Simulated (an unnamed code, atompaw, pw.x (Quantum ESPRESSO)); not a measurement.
# silicon (Si): does the PAW (atompaw) potential hold in the solid?

Si (Z = 14), PAW, made with atompaw 4.2.0.5 (PBE, scalar-relativistic). Core [Ne], reference 3s2 3p2. Waves: 3s (bound): rc 2.65 bohr; 3s channel at 0.5 Ry: rc 2.65 bohr; 3p (bound): rc 2.45 bohr; 3p channel at 1.85 Ry: rc 2.65 bohr; 3d channel at 0.15 Ry: rc 2.65 bohr; 3d channel at 0.85 Ry: rc 2.65 bohr. Local part: bessel scheme, radius 1.70 bohr. Core correction: smooth core density matched at 2.00 bohr. Augmentation charge: besselshape compensation charge, radius 2.55 bohr; PAW radius 2.65 bohr; waves and projectors: custom polynom2 7 10 vanderbiltortho.

Atomic tests: cutoffs needed: 12 Ry and 30 Ry (the cutoffs (Ry, on a coarse ladder) from which the occupation-weighted sum of valence levels, in a spherical-Bessel basis at the reference potential, stays within 10 and 1 mRy of its value at 400 Ry); ghost test: no extra level below or beside the all-electron valence levels (s, p, d, f tested) (spherical-Bessel basis up to 400 Ry, 20 bohr box); lowest eigenvalue of the overlap operator: 0.74 (p channel).

Crystal test: bcc Si in pw.x 7.5, no spin, 15³ k-points, Fermi–Dirac smearing 0.01 Ry, cutoffs 40/400 Ry. The reference is all-electron LAPW (unnamed code) with the same functional, mesh and smearing; V0 and B0 come from Birch–Murnaghan fits to the pressures at five volumes. Errors are pseudo minus all-electron; Δ is the rms difference of the E(V) curves that follow from these fits, minima aligned, over ±6 % about the mean V0. Mesh and smearing are coarse, so the numbers serve the comparison and aren't converged zero-temperature values; the lattice is a test structure that the element need not adopt.

All-electron: a0 = 3.083 Å (V0 = 14.65 Å³/atom), B0 = 93.0 GPa.

Problem. How far does the potential miss the all-electron equation of state?

Solution. mean pressure error (GPa): -1.10; a0 (Å): 3.071; a0 error (%): -0.39; B0 error (%): +3.0; Δ (meV/atom): 3.5. The largest radius (2.65 bohr) exceeds half the bond length (2.52 bohr), so the spheres overlap, which is one possible source of error among others.

```json
{"V (Å³/atom)": "13.863", "P all-electron (GPa)": "5.77", "P pseudo (GPa)": "4.57"}
{"V (Å³/atom)": "14.228", "P all-electron (GPa)": "2.88", "P pseudo (GPa)": "1.73"}
{"V (Å³/atom)": "14.593", "P all-electron (GPa)": "0.35", "P pseudo (GPa)": "-0.75"}
{"V (Å³/atom)": "14.958", "P all-electron (GPa)": "-1.86", "P pseudo (GPa)": "-2.91"}
{"V (Å³/atom)": "15.323", "P all-electron (GPa)": "-3.80", "P pseudo (GPa)": "-4.79"}
```

Problem. At the middle volume, how do free energy and pressure move when the wave cutoff is lowered (ecutrho held at 400 Ry)?

Solution.

```
cutoff (Ry)  shift of F (meV/atom)  shift of P (GPa)
         18                  +31.7             -0.03
         24                  +15.6             -0.32
         32                   +2.6             +0.13
```

The run at the middle volume (120 k-points, 16 iterations) took about 44 s on one core of a shared host (Intel(R) Xeon(R) Platinum 8259CL CPU @ 2.50GHz, 96 threads, 755 GiB, load 158).
